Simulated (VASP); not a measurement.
# Se₂: convergence, zero-field splitting by spin-spin coupling

Se₂, molecule in box, 2 atoms in the cell. LDA, spin-spin zero-field splitting; PAW potentials Se (LDA set). VASP 6.6.1.

Wanted: D within 1 %.

Spin moment (muB): 2.

The series start from PRECFOCK: Accurate; Cutoff (eV): 430; Vacuum (Å): 8. Each series keeps the choices made before it, and each single choice may use up half of a tolerance. Times cover all steps of a run.

## PRECFOCK

| PRECFOCK | D (MHz) | Time (s) |
|---|---|---|
| Accurate | 6105 | 63 |
| Normal | 6105 | 60 |
| Fast | 6055 | 59 |

## Cutoff (eV)

| Cutoff (eV) | D (MHz) |
|---|---|
| 300 | 6104 |
| 360 | 6103 |
| 430 | 6105 |
| 520 | 6105 |
| 700 (reference) | 6106 |

## Vacuum (Å)

| Vacuum (Å) | D (MHz) | Time (s) |
|---|---|---|
| 6 | 6377 | 13 |
| 8 | 6104 | 44 |
| 10 | 6033 | 40 |
| 12 | 6005 | 69 |
| 15 (reference) | 5987 | 126 |

## Question

The rows run from the loosest to the tightest (no order: PRECFOCK). For each series: choose the loosest value from which every tighter one stays within half of the tolerance; where there is no order, keep the first row unless others stay within half of the tolerance and take at least 30 % less time, and then take the fastest.

## Answer

- PRECFOCK: Accurate
- Cutoff (eV): 300
- Vacuum (Å): 12

## All choices together

| Input | D (MHz) |
|---|---|
| default cutoff and precision without LASPH, at the starting vacuum (naive) | 6106 |
| chosen settings | 6005 |
| reference settings throughout | 5989 |

The tolerance is met.

## The input

INCAR.step1:
```
SYSTEM = Se
ALGO = Normal
EDIFF = 1E-6
EDIFFG = -0.01
ENCUT = 300
GGA = CA
IBRION = 2
ISMEAR = 0
ISPIN = 2
ISYM = 0
LASPH = .TRUE.
LCHARG = .FALSE.
LMAXMIX = 4
LORBIT = 11
LREAL = .FALSE.
LWAVE = .TRUE.
MAGMOM = 1 1
NBANDS = 12
NELM = 200
NSW = 40
NUPDOWN = 2
PREC = Accurate
SIGMA = 0.01
VOSKOWN = 1
```

INCAR.step2, as INCAR.step1 but for:
```
- EDIFF = 1E-6
- EDIFFG = -0.01
- IBRION = 2
- ISYM = 0
- LWAVE = .TRUE.
- NSW = 40
+ EDIFF = 1E-7
+ ISTART = 1
+ ISYM = 3
+ LDMATRIX = .TRUE.
+ LWAVE = .FALSE.
+ PRECFOCK = Accurate
```

KPOINTS:
```
k-points
0
Gamma
  1 1 1
```

POSCAR.step1:
```
Se
1.0
   12.0000000000      0.0000000000      0.0000000000
    0.0000000000     12.3000000000      0.0000000000
    0.0000000000      0.0000000000     14.7800000000
Se
2
Direct
    0.5000000000      0.5000000000      0.4262516900
    0.5000000000      0.5000000000      0.5737483100
```

Commands (each step's output is kept before the next begins):
```
cat potpaw_LDA.64/Se/POTCAR > POTCAR
cp INCAR.step1 INCAR
cp POSCAR.step1 POSCAR
mpirun -np 4 vasp_std > vasp.out
cp CONTCAR POSCAR
cp INCAR.step2 INCAR
mpirun -np 4 vasp_std > vasp.out
```

Limits: The spin-orbit part of D isn't included, and with heavy atoms it is far larger than this; images across the vacuum add a share that falls as the box grows.

The chosen input took VASP 6.6.1 69 s on 4 cores (Intel Xeon Platinum 8259CL @ 2.50GHz (Skylake/Cascade Lake)), a shared host.
